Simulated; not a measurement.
# ThP (rocksalt): zero-pressure volume and bulk modulus with RPBE

An exercise on one series of results from a longer session: the logs are not shown, and one member is left open.

Program: an electronic-structure code. Level of theory: DFT RPBE, scalar-relativistic, plane waves, PAW. These are calculated values, not measurements.

22 further runs of the same task are left out: 22 set aside as unsound or not needed.

## The starting structure

The structure is cubic, space group Fm-3m (No. 225). Conventional cell: a = 5.827 Å, b = 5.827 Å, c = 5.827 Å, α = 90.00°, β = 90.00°, γ = 90.00°. Th (site symmetry m-3m) has 6 P at 2.91 Å as nearest neighbours. P (site symmetry m-3m) has 6 Th at 2.91 Å as nearest neighbours.

As a file:

```cif
data_structure
_symmetry_space_group_name_H-M 'P 1'
_symmetry_Int_Tables_number 1
_cell_length_a 4.1203
_cell_length_b 4.1203
_cell_length_c 4.1203
_cell_angle_alpha 60.000
_cell_angle_beta 60.000
_cell_angle_gamma 60.000
_cell_volume 49.46
loop_
_atom_site_label
_atom_site_type_symbol
_atom_site_fract_x
_atom_site_fract_y
_atom_site_fract_z
_atom_site_occupancy
Th1 Th 0.50000 0.50000 0.50000 1
P1 P 0.00000 0.00000 0.00000 1
```

An earlier run on this cell at PBE gave 1.84 GPa at 24.731 Å³/atom (8×8×8 mesh), no gap.

The first run:

File input.yaml:

```yaml
crystal:
  lattice:
    - [0.0, 2.9135002735, 2.9135002735]
    - [2.9135002735, 0.0, 2.9135002735]
    - [2.9135002735, 2.9135002735, 0.0]
  atoms:
    - { symbol: Th, position: [0.5, 0.5, 0.5] }
    - { symbol: P, position: [0.0, 0.0, 0.0] }
basis:
  ecutwfc: 420
  ecutrho_ratio: 4
kpoints:
  mp_grid: { grid: [8, 8, 8] }
hamiltonian:
  xc: rpbe
scf:
  occupations: { method: gaussian, width: 0.05 }
output:
  forces: true
  stress: true
  eigenvalues: true
```

Launch:

```console
$ dft run input.yaml --threads 4 --pin off --max-ram 6144MiB --backend cpu --events-out ev --progress --plain --runs-dir out
```

Steps of the session up to this table: At the given cell; Stepping to 25.312 Å³/atom; Stepping to 25.502 Å³/atom; Volume × 0.98 of the new zero; Volume × 1.02 of the new zero; Volume × 0.96 of the new zero; Volume × 1.04 of the new zero.

One table of the session follows, with a row left open; its other results are not shown here.

It belongs to the step «Energy and pressure against volume». 

```
volume (Å³/atom)  energy (meV/atom)  pressure (GPa)
          24.482              14.71            4.79
          24.992                  ?               ?
          25.502               0.00            0.00
          26.012               3.32           -2.04
          26.522              12.79           -3.88
```

Q: Estimate the row for volume (Å³/atom) = 24.992 from the others.

Worked estimate for «energy (meV/atom)». A straight line through the neighbours (24.482, 14.71) and (25.502, 0.00) gives 14.71 + (0.00 − 14.71) × (24.992 − 24.482) / (25.502 − 24.482) = 7.35; a parabola fitted to 3 rows on both sides gives 3.80.

The run gave: energy (meV/atom): 3.54; pressure (GPa): 2.27. In «energy (meV/atom)» the line misses by +3.81 and the parabola by +0.26.

Wall times with 2 atoms in the input, where recorded: PBE single point, 0.98 s; RPBE single point (7 runs), 1.1 s each. They ran on 4 threads of Arm Neoverse N1. This isn't a like-for-like benchmark. The hosts were shared, so the times are rough. The program was a development build.
